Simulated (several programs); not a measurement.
# PbBrI (Janus 1T monolayer) from semi-empirical methods to plane-wave DFT

PbBrI as a Janus 1T monolayer, relaxed with r2SCAN in the unnamed code, was computed with several methods. The sheet's in-plane cell has a = 4.538 Å, b = 4.538 Å (γ = 120.0°), and its outermost atoms lie 3.51 Å apart along the normal. Around Pb lie 3 Br at 3.07 Å and 3 I at 3.25 Å; around Br lie 3 Pb at 3.07 Å; around I lie 3 Pb at 3.25 Å. (Calculated; spin-unpolarised; the phase may be known or hypothetical.)

```
Pb Br I
1.0
     4.53751    0.00000    0.00000
    -2.26875    3.92960    0.00000
     0.00000    0.00000   30.49695
Pb Br I
1 1 1
Direct
  0.00000 0.00000 0.29869
  0.33333 0.66667 0.35090
  0.66667 0.33333 0.23575
```
Periodic in the plane only; c spans the vacuum.

Gaps and times are for a single point on this cell. Times are rough, from shared hosts (Arm Neoverse V2), and each method has its own mesh and cell size. PM6 (MOPAC), PM7 (MOPAC), GFN1-xTB (tblite), GFN2-xTB (tblite) treat a cluster of cells at its zone centre, which samples few k points: where these miss a band edge, the gap comes out too large for that reason alone. Gaps from k meshes are read at a limited set of points (mesh, symmetry points, PBE's band edges), so each method's own least gap may be somewhat smaller. xTB and the PM methods were fitted mostly to molecules, and can miss a solid's gap by electronvolts. Minimal bases can be far off for gaps. Times of the plane-wave rungs are withheld (a dash), since they come from other jobs, hosts and meshes; the meshes of hybrids and Hartree-Fock don't converge their gaps to the digits shown. GLLB-SC's gap includes the derivative discontinuity. d marks a direct gap, i an indirect one (no mark: not told apart), a dash a value that wasn't computed or didn't pass its checks.

```
                          method              kind  gap (eV)  atoms computed  processor time
                     PM6 (MOPAC)    semi-empirical      5.51         cluster               –
               GFN1-xTB (tblite)     tight binding      3.55         cluster               –
               GFN2-xTB (tblite)     tight binding      5.32         cluster               –
                     PM7 (MOPAC)    semi-empirical      6.91         cluster               –
light PBE (260 eV, its own mesh)  light plane-wave    2.72 i               3           3.9 s
          PBE/single zeta (GPAW)       small basis    2.58 i               3               –
                             PBE         semilocal    2.70 i               3               –
                             LDA         semilocal    2.52 i               3               –
                          r2SCAN         semilocal    3.12 i               3               –
                         PBE+SOC         semilocal    1.99 i               3               –
                  GLLB-SC (GPAW)   model potential      4.65               3               –
                           HSE06            hybrid    3.50 i               3               –
                            PBE0            hybrid    4.17 i               3               –
                         r2SCANh            hybrid    3.64 i               3               –
                         r2SCAN0            hybrid    4.43 i               3               –
```

Against HSE06 (3.50 eV) the nearest gap at the points sampled is that of GFN1-xTB (tblite) (+0.05 eV) and the farthest that of PM7 (MOPAC) (+3.41 eV). HSE06 is only a yardstick of convenience, and nearness to it can be luck.

Only the rows marked +SOC include spin-orbit coupling.
